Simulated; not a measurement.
The calculation used an electronic-structure code, DFT PBE, scalar-relativistic, plane waves, PAW. Settings: cutoff 420 eV, Γ-centred meshes spaced at most about 0.3 Å⁻¹, and about 0.25 Å⁻¹ or finer for metals (2π included), Gaussian smearing. No spin polarisation.

All energies are static (0 K, no zero-point motion).

Compare these two cells of IrRu2, each relaxed at this level.

A.

```yaml
crystal:
  lattice:
    - [2.73240, 0.00000, 0.00000]
    - [-1.36620, 2.36633, 0.00000]
    - [0.00000, 0.00000, 12.99663]
  atoms:
    - { symbol: Ru, position: [0.33333, 0.66667, 0.08090] }
    - { symbol: Ru, position: [0.33333, 0.66667, 0.41910] }
    - { symbol: Ru, position: [0.66667, 0.33333, 0.58090] }
    - { symbol: Ru, position: [0.66667, 0.33333, 0.91910] }
    - { symbol: Ir, position: [0.33333, 0.66667, 0.75000] }
    - { symbol: Ir, position: [0.66667, 0.33333, 0.25000] }
```

B.

```yaml
crystal:
  lattice:
    - [-1.35313, 1.35313, 5.74588]
    - [1.35313, -1.35313, 5.74588]
    - [1.35313, 1.35313, -5.74588]
  atoms:
    - { symbol: Ru, position: [0.33137, 0.33137, 0.00000] }
    - { symbol: Ru, position: [0.66863, 0.66863, 0.00000] }
    - { symbol: Ir, position: [0.00000, 0.00000, 0.00000] }
```

Task: Which would you expect to be lower, and how large is the difference?

Result: A is lower, by 48 meV/atom. A has Ru and Ir ordered on hcp sites, space group P6_3/mmc (No. 194), 14.0 Å³/atom and no gap on its mesh; B has Ru and Ir ordered on fcc sites, space group I4/mmm (No. 139), 14.0 Å³/atom and no gap. Counting all near atoms (those within 1.25 times the shortest distance at each site), A and B both have Ru 12, Ir 12. Both come from invented guesses. Checks on A: no imaginary mode at Γ (other wave vectors untested).

Spin–orbit coupling, which can matter for Ir, is left out. Cells relaxed within their symmetry can be saddle points.
